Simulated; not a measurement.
# NaFeO2-type NaScO2

The computed numbers are results of PBE, scalar-relativistic (no spin polarisation) in a plane-wave PAW code at 420 eV, 8×4×8 k-mesh, Gaussian smearing of 0.05 eV. The datasets are the program's generated set soft_2.

```yaml
crystal:
  lattice:
    - [1.58973, 0.91783, 5.47417]
    - [-3.17946, 1.83566, 10.94834]
    - [0.00000, -1.83566, 5.47417]
  atoms:
    - { symbol: Na, position: [0.50000, 0.25000, 0.50000] }
    - { symbol: Sc, position: [0.00000, 0.00000, 0.00000] }
    - { symbol: O, position: [0.26578, 0.13289, 0.26578] }
    - { symbol: O, position: [0.73422, 0.36711, 0.73422] }
    - { symbol: Na, position: [0.50000, 0.75000, 0.50000] }
    - { symbol: Sc, position: [0.00000, 0.50000, 0.00000] }
    - { symbol: O, position: [0.26578, 0.63289, 0.26578] }
    - { symbol: O, position: [0.73422, 0.86711, 0.73422] }
```

The start was a prototype's sites filled with these elements; the Crystallography Open Database holds the compound in this structure.

The cell above (space group R-3m at a tolerance of 0.05 Å) comes from a relaxation within its symmetry on a finer mesh. All atoms were then moved at random (spread 0.10 Å) and the cell was relaxed without symmetry.

Question: Does the structure survive?

Answer: It returns: the energy ends within 0.1 meV/atom of the undisturbed cell and space group R-3m is found again (tolerance 0.05 Å). The test covers only distortions that fit this cell.

(step (a selection, trial steps included), E − E(end) (meV/atom)): (1, 224.4), (2, 64.7), (3, 0.6), (4, 0.0), (5, 0.0), (6, 0.0)

Wall times with 8 atoms in the input, where recorded: PBE single point, 13 s; PBE cell relaxation, 5.8 min. They ran on 2 threads (processor not recorded). Launch command: `dft run input.yaml --threads 2 --pin off --max-ram 2662MiB --backend cpu --events-out ev --progress --plain --runs-dir out`. Each time covers all that its run computed. The program was a development build.
